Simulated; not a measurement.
All numbers below come from DFT PBE, scalar-relativistic, plane waves, PAW, and for the lanthanide a 4f-in-core norm-conserving potential. Settings of the last relaxation (4-atom cell): 690 eV, 6×6×6 k points, Gaussian smearing of 0.02 eV, no spin polarisation.

Formation energies are uncorrected and count from the elements' standard states at the same level.

Problem. Give a relaxed trial structure of a trigonal semiconductor that holds Ho and 2 more elements, with a gap near 1.2 eV, a formation energy near −1.32 eV/atom and a density near 5.79 g/cm³, in a cell of 4 atoms.

Solution. NaHoTe₂, space group R-3m (No. 166). Na is surrounded by 6 Te at 3.26 Å; Ho is surrounded by 6 Te at 3.08 Å; Te has 3 Ho at 3.08 Å and 3 Na at 3.26 Å.

```xyz
4
Lattice="2.2033 1.2721 7.5620 -2.2033 1.2721 7.5620 0.0000 -2.5441 7.5620" Properties=species:S:1:pos:R:3 pbc="T T T"
Na    0.0000    0.0000    0.0000
Ho    0.0000    0.0000   11.3430
Te    0.0000    0.0000   17.1613
Te    0.0000    0.0000    5.5248
```

The volume per atom is 31.79 Å³, the density is 5.79 g/cm³ and the energy over the elements is −1.319 eV/atom. The gap on the 6×6×6 mesh of the 4-atom cell is 1.21 eV.

It was reached by relaxing an invented guess, and it needn't be the stable form of this composition. Other answers may fit too; this one was computed.

These runs have no spin–orbit coupling, which can matter for Te. Kohn–Sham gaps at this level usually fall short of measured ones. The missing spin–orbit coupling can work the other way here. The reference form of Te is held partly by dispersion forces, which this level lacks. A later test with randomly moved atoms came back to the same energy, though modes that don't fit the test's cell weren't probed.

The lanthanide is trivalent by construction, without f bands, f moments or other valences. The reference runs of the other elements, and any phases without the lanthanide, used 420 eV, which shifts energies against them by under 10 meV/atom. The lanthanide's reference is the lowest of its hcp, dhcp and fcc cells.

Wall-clock times with 4 atoms in the input, where recorded: PBE single point, 17 s; PBE cell relaxation (2 runs), 61 s to 5 min each. They ran on one thread of Intel Xeon at 2.7 GHz. Launch command: `dft run input.yaml --threads 1 --pin off --max-ram 2560MiB --backend cpu --events-out ev --progress --plain --runs-dir out`. Each time covers all that its run computed. The hosts were shared, so the times are rough. The program was a development build.
